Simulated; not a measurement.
# What a trial cell of Y3Nb relaxes into

Level of theory: DFT PBE, scalar-relativistic, plane waves, PAW. Cutoff 420 eV, Γ-centred k mesh, Gaussian smearing, no spin polarisation in the final step.

The start puts Y3Nb on the A15 structure type (Pm-3n, No. 223), with Nb in place of Si, Y in place of Cr, at a guessed volume.

```xyz
8
Lattice="5.8382 0.0000 0.0000 0.0000 5.8382 0.0000 0.0000 0.0000 5.8382" Properties=species:S:1:pos:R:3 pbc="T T T"
Y     0.0000    2.9191    1.4596
Y     0.0000    2.9191    4.3787
Y     1.4596    0.0000    2.9191
Y     4.3787    0.0000    2.9191
Y     2.9191    4.3787    0.0000
Y     2.9191    1.4596    0.0000
Nb    0.0000    0.0000    0.0000
Nb    2.9191    2.9191    2.9191
```

Cell and atoms relax at zero pressure; the relaxation can't lower the symmetry of the start. After a coarse first stage the cell is made exact in the group found at 0.06 Å.

The zero of energy is the elements' standard structures at the same level; no fitted shifts are applied.

(1) Which crystal results?

(2) What are its volume, energy, density and gap?

## Answers

(1) It keeps Pm-3n (No. 223). The result has the A15 structure. Conventional cell: a = 6.072 Å. Around Y lie 2 Y at 3.04 Å, 4 Nb at 3.39 Å and 8 Y at 3.72 Å; Nb is coordinated by 12 Y at 3.39 Å.

```xyz
8
Lattice="6.0717 0.0000 0.0000 0.0000 6.0717 0.0000 0.0000 0.0000 6.0717" Properties=species:S:1:pos:R:3 pbc="T T T"
Y     0.0000    3.0359    1.5179
Y     0.0000    3.0359    4.5538
Y     1.5179    0.0000    3.0359
Y     4.5538    0.0000    3.0359
Y     3.0359    4.5538    0.0000
Y     3.0359    1.5179    0.0000
Nb    0.0000    0.0000    0.0000
Nb    3.0359    3.0359    3.0359
```

(2) The volume per atom is 27.98 Å³. The density is 5.34 g/cm³. The energy over the elements is 0.48 eV/atom. The gap on the 6×6×6 mesh is 0 eV (a metal).

The final run used a 6×6×6 mesh on its 8-atom cell and 0.10 eV smearing. For metals, differences of a few meV/atom aren't resolved. Symmetry constrained the relaxation, so the result can be a saddle point.

Cost: 3 runs of about 0.62 core-minutes in all, on Intel Xeon 6975P-C (Granite Rapids) (shared hosts).